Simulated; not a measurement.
input.yaml:

```yaml
crystal:
  lattice:
    - [3.4748957896, 0.0, 0.0]
    - [0.0, 3.4748957896, 0.0]
    - [0.0, 0.0, 3.4748957896]
  atoms:
    - { symbol: Tb, position: [0.0, 0.0, 0.0], spin: 0.5 }
    - { symbol: P, position: [0.5, 0.5, 0.5] }
basis:
  ecutwfc: 420
  ecutrho_ratio: 4
kpoints:
  mp_grid: { grid: [10, 10, 10] }
hamiltonian:
  xc: pbe
scf:
  occupations: { method: gaussian, width: 0.05 }
output:
  forces: true
  stress: true
  eigenvalues: true
  populations: true
magnetization:
  spin_polarized: true
```

Launched as:
```sh
dft run input.yaml --threads 2 --pin off --max-ram 2662MiB --backend cpu --events-out ev --progress --plain --runs-dir out
```

The start was a prototype's sites filled with these elements. The Crystallography Open Database lists the compound in space group Fm-3m (rock salt), so this is a trial structure.

Problem. What will the run give?

Solution. Pressure 0.0 GPa, gap on the mesh zero (metallic), site spin moments Tb 5.84 μB (PBE, scalar-relativistic).

What the program printed, in part:

```
Tb: projections on atomic orbitals take those of the free atom [Kr 4d10] 4f9 5s2 5p6 5d0 6s2, of charge +0.00 (hamiltonian.pseudopotentials.projection_atoms); the dataset's partial waves leave at most 4.5e-4 of an orbital's norm unspanned inside its sphere
band count auto-derived: 18 (N_el = 24.0; filled up to band 12; 17 by the electrons, moments and atoms)
Pseudopotentials: kind: paw
Pseudopotential: Tb, paw, valence charge 19, recommended cutoff 420 eV (normal), Tb.paw
Pseudopotential: P, paw, valence charge 5, recommended cutoff 420 eV (normal), P.paw
Crystal: 2 atoms, lattice volume = 41.959 Å³
Basis set: ecut = 420 eV, 799 PW (Γ), exchange–correlation on 48×48×48 points (8 copies of the dense FFT grid, shifted against one another)
Bands: 18, of which v1, the nominal top of the filled ones, is band 12 counted from 1 (11 counted from 0)
Symmetry: 48 space group operations
Space group: Pm-3m (ITA 221), of the structure as read, at distance tolerance 3.5e-5 Å
Magnetic group: BNS 221.92 (UNI 1594), of the structure as read, at distance tolerance 3.5e-5 Å
k-points: 56 of 1000
Initial density: superposition of atomic densities (chi_scale 0.1, normalization cell)
Starting moments: Σ|m| = 0.5 μB on 1 of 2 sites
Initial wavefunctions: pseudopotential atomic-orbital guess
Functional: x = pbe(κ = 0.804, μ = 0.21951), c = pbe(β = 0.06672)
```

```
SCF iter   1: F=—  HF=-10703.875064 eV  |F-HF|=—  |Δ(HF+E_count)|=         —  Δρ=4.77e-2 (↑1.86e-2 ↓4.77e-2)  dr2=2.21e0  dr2_m=1.91e-1  M=5.923 μB ∫|m|=5.923 μB
Mixer restart at iter 1: flushing history
SCF iter   2: F=—  HF=-10702.629394 eV  |F-HF|=—  |Δ(HF+E_count)|=    1.25e0  Δρ=3.32e-2 (↑1.46e-2 ↓3.32e-2)  dr2=1.03e0  dr2_m=1.27e-1  M=5.918 μB ∫|m|=5.918 μB
SCF iter   3: F=—  HF=-10702.380364 eV  |F-HF|=—  |Δ(HF+E_count)|=   2.49e-1  Δρ=1.85e-2 (↑1.11e-2 ↓1.85e-2)  dr2=2.77e-1  dr2_m=6.71e-3  M=5.974 μB ∫|m|=5.976 μB
SCF iter   4: F=—  HF=-10701.507111 eV  |F-HF|=—  |Δ(HF+E_count)|=   8.73e-1  Δρ=2.54e-3 (↑1.94e-3 ↓2.54e-3)  dr2=1.67e-3  dr2_m=1.48e-3  M=5.975 μB ∫|m|=5.977 μB
SCF iter   5: F=—  HF=-10701.494529 eV  |F-HF|=—  |Δ(HF+E_count)|=         —  Δρ=6.13e-3 (↑1.08e-3 ↓6.13e-3)  dr2=5.80e-3  dr2_m=3.41e-3  M=6.001 μB ∫|m|=6.001 μB
Mixer restart at iter 5: flushing history
SCF iter   6: F=—  HF=-10701.553073 eV  |F-HF|=—  |Δ(HF+E_count)|=         —  Δρ=2.15e-2 (↑2.64e-3 ↓2.15e-2)  dr2=1.99e-1  dr2_m=4.21e-2  M=6.153 μB ∫|m|=6.153 μB
Mixer restart at iter 6: flushing history
SCF iter   7: F=—  HF=-10701.635818 eV  |F-HF|=—  |Δ(HF+E_count)|=         —  Δρ=2.09e-2 (↑1.30e-2 ↓2.09e-2)  dr2=5.93e-1  dr2_m=7.41e-3  M=6.021 μB ∫|m|=6.022 μB
...
SCF 1 converged in 20 iterations: F = -10701.555733 eV  dr2 = 9.87e-10
Symmetry: 12 space group operations
k-points: 116 of 1000
...
SCF iter  14: F=—  HF=-10701.669321 eV  |F-HF|=—  |Δ(HF+E_count)|=   2.09e-5  Δρ=8.36e-6 (↑5.55e-6 ↓8.36e-6)  dr2=7.47e-8  dr2_m=5.47e-9  M=5.965 μB ∫|m|=5.966 μB
SCF iter  15: F=—  HF=-10701.669321 eV  |F-HF|=—  |Δ(HF+E_count)|=   9.77e-8  Δρ=4.89e-6 (↑1.68e-6 ↓4.89e-6)  dr2=7.73e-9  dr2_m=2.38e-9  M=5.965 μB ∫|m|=5.966 μB
SCF iter  16: F=—  HF=-10701.669321 eV  |F-HF|=—  |Δ(HF+E_count)|=   1.26e-8  Δρ=3.04e-6 (↑6.39e-7 ↓3.04e-6)  dr2=3.51e-9  dr2_m=7.94e-10  M=5.965 μB ∫|m|=5.966 μB
SCF iter  17: F=-10701.669321 eV  HF=-10701.669321 eV  |F-HF|=1.46e-8  |Δ(HF+E_count)|=   7.75e-9  Δρ=5.91e-6 (↑4.24e-7 ↓5.91e-6)  dr2=1.41e-8  dr2_m=3.23e-9  M=5.965 μB ∫|m|=5.966 μB
```

```
SCF 2 converged in 17 iterations: F = -10701.669321 eV  dr2 = 1.41e-8
SCF converged after 17 iterations
Magnetization: 5.9649 μB (14.9825 up, 9.0175 down)
Absolute magnetization: 5.9661 μB (∫|ρ↑−ρ↓|, with the PAW one-centre terms)
Per-site moments (μB) at R_I (Å): [(5.84076, 1.24136), (0.02941, 1.24136)]
Free energy (F): -10701.669321 eV
E sigma→0 (E₀):  -10701.668768 eV
Entropy (-TS):   -0.001106 eV (-0.553 meV/atom)
Fermi energy:    13.131284 eV
--- Forces (eV/Å), atoms counted from 1 ---
  atom   1  Tb     0.00000000     0.00000000     0.00000000
  atom   2  P      0.00000000     0.00000000     0.00000000
--- Stress (GPa, compression-positive) ---
       -0.017264       0.177563       0.177563
        0.177563      -0.017264       0.177563
        0.177563       0.177563      -0.017264
  P = ⅓ Tr σ = -0.0173 GPa (-0.173 kbar)
--- Löwdin populations: 2 sites ---
  site symbol       q [e]    m [muB]
     0     Tb     18.9387     5.8549
     1      P      4.9978     0.0815
```

Cost: 29 s on 2 threads of Arm Neoverse V2 (shared host), peak memory 0.45 GiB.

Without a U the open 4f shell is pinned at the Fermi level, an artefact: in the real crystal it splits into occupied and empty levels away from it, and its large orbital moment is missing here. Scalar-relativistic only: spin–orbit splittings of the heavy atoms' levels are missing. The run wasn't fully tested for a lower electronic state. The order of the orbitals lowers the symmetry, along an axis that is one of several equivalent ones. Site moments are of spin, integrated over atomic spheres.

A lower state of the open shells can't be excluded, and forces and pressures are less sure for it.
